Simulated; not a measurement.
## Is this Sn2GeO3 structure stable?

It was reached by relaxing an invented guess, and it needn't be the stable form of this composition.

Method: DFT PBE, scalar-relativistic, plane waves, PAW. Cutoff 420 eV, Γ-centred 6×4×6 mesh (12-atom cell), Gaussian smearing of 0.02 eV, no spin polarisation.

```cif
data_structure
_symmetry_space_group_name_H-M 'P 1'
_symmetry_Int_Tables_number 1
_cell_length_a 4.2481
_cell_length_b 10.2520
_cell_length_c 5.0627
_cell_angle_alpha 90.000
_cell_angle_beta 90.925
_cell_angle_gamma 90.000
_cell_volume 220.46
loop_
_atom_site_label
_atom_site_type_symbol
_atom_site_fract_x
_atom_site_fract_y
_atom_site_fract_z
_atom_site_occupancy
Sn1 Sn 0.75980 0.92014 0.76482 1
Sn2 Sn 0.75980 0.57986 0.76482 1
Sn3 Sn 0.24020 0.42013 0.23517 1
Sn4 Sn 0.24020 0.07987 0.23517 1
Ge1 Ge 0.67999 0.25000 0.81264 1
Ge2 Ge 0.32001 0.75000 0.18736 1
O1 O 0.27080 0.25000 0.97579 1
O2 O 0.24737 0.91023 0.96481 1
O3 O 0.24737 0.58977 0.96481 1
O4 O 0.75263 0.41023 0.03519 1
O5 O 0.75263 0.08977 0.03519 1
O6 O 0.72920 0.75000 0.02421 1
```

Energies over the elements count from the elements' standard structures at the same level (O₂ as a molecule), with no fitted energy shifts. The references include grey tin.

Question: These tests were run: energy against the elements; random kick, then relaxation without symmetry; phonons on a 2×1×1 q mesh. What do they show?

Answer:

```json
{"test": "energy against the elements", "result": "−1.191 eV/atom"}
{"test": "random kick, then relaxation without symmetry", "result": "returns"}
{"test": "phonons on a 2×1×1 q mesh", "result": "no imaginary mode on the mesh, but the interpolation dips to 52i cm⁻¹ between its points"}
```

It fails none of these tests outright. Whether a mixture of other phases lies lower isn't tested here. Undecided: phonons on a 2×1×1 q mesh (too near zero for this accuracy).

Weakly bound directions are ill-defined at this level, which has no dispersion term. The kick test ran on a coarse mesh. The run for the phonons used a 6×4×6 k mesh.

Wall time of the runs, where recorded: PBE single point (12 atoms), 11 s; PBE cell relaxation (12 atoms), 49 s; PBE phonon run, 32 min. They ran on 4 threads of Intel Xeon Platinum 8259CL (Skylake/Cascade Lake). Launch command: `dft run input.yaml --threads 4 --pin off --max-ram 8192MiB --backend cpu --events-out ev --progress --plain --runs-dir out`. This isn't a like-for-like benchmark. The hosts were shared, and the program was a development build.
